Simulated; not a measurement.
The calculation used DFT PBE, scalar-relativistic, plane waves, PAW. All cells share a 420 eV cutoff and Γ-centred k meshes spaced at most about 0.3 Å⁻¹ (about 0.25 or finer for metals, 2π included). No spin polarisation.

Formation energies are uncorrected and refer to the elements' standard structures at the same level (O₂ as a molecule).

These are static total energies at zero pressure. Larger cells and other orderings weren't all tried, so the list isn't exhaustive. Spin–orbit coupling, which can matter for Ta, is left out. The cell is a metal run without spin; a magnetic state may lie lower.

A search for Ta5O gave 4 distinct relaxed structures. Coordination counts Ta atoms around O (those within 1.25 times the shortest such distance or 1.15 times the sum of covalent radii, 1.27 where that leaves under three; a plus sign parts nearer from farther groups; the shortest distance is added where it exceeds 1.18 times the sum of covalent radii). Cells relaxed within their symmetry can be saddle points.

Problem. What is the best candidate for Ta5O?

Solution. The one with space group P4/mmm (No. 123), reached from: Hf5Pb type (P4/mmm). It has a = 2.778 Å, c = 12.539 Å, 16.1 Å³/atom, no gap on the mesh. Ta on a site of symmetry 4mm is surrounded by 4 Ta at 2.78 Å and 8 Ta at 3.04–3.12 Å; Ta on a second site of symmetry 4mm has 4 O at 2.49 Å, 4 Ta at 2.78 Å and 5 Ta at 3.04–3.05 Å; around Ta on a site of symmetry 4/mmm lie 4 Ta at 2.78 Å and 8 Ta at 3.12 Å; O has 8 Ta at 2.49 Å and 4 O at 2.78 Å. Its energy over the elements is −0.22 eV/atom. Whether it is stable depends on the other phases of the system, which aren't compared here. An observed structure of this formula, if there is one, may be missing.

```cif
data_structure
_symmetry_space_group_name_H-M 'P4/mmm'
_symmetry_Int_Tables_number 123
_cell_length_a 2.7784
_cell_length_b 2.7784
_cell_length_c 12.5393
_cell_angle_alpha 90.000
_cell_angle_beta 90.000
_cell_angle_gamma 90.000
_cell_volume 96.80
loop_
_atom_site_label
_atom_site_type_symbol
_atom_site_symmetry_multiplicity
_atom_site_Wyckoff_symbol
_atom_site_fract_x
_atom_site_fract_y
_atom_site_fract_z
_atom_site_occupancy
Ta1 Ta 2 h 0.50000 0.50000 0.30704 1
Ta2 Ta 2 g 0.00000 0.00000 0.12169 1
Ta3 Ta 1 b 0.00000 0.00000 0.50000 1
O1 O 1 c 0.50000 0.50000 0.00000 1
```

Problem. How much higher is the F-43m structure with 18.8 Å³/atom and coordination O 16 from 3.2 Å (reached from: CaAu5 type (F-43m))?

Solution. 1.09 eV/atom. It has no gap on its mesh.

Problem. How much higher is the P6/mmm structure with 20.2 Å³/atom and coordination O 6+12 from 3.1 Å (reached from: ErCo5 type (P6/mmm))?

Solution. 1.43 eV/atom. It has no gap on its mesh.
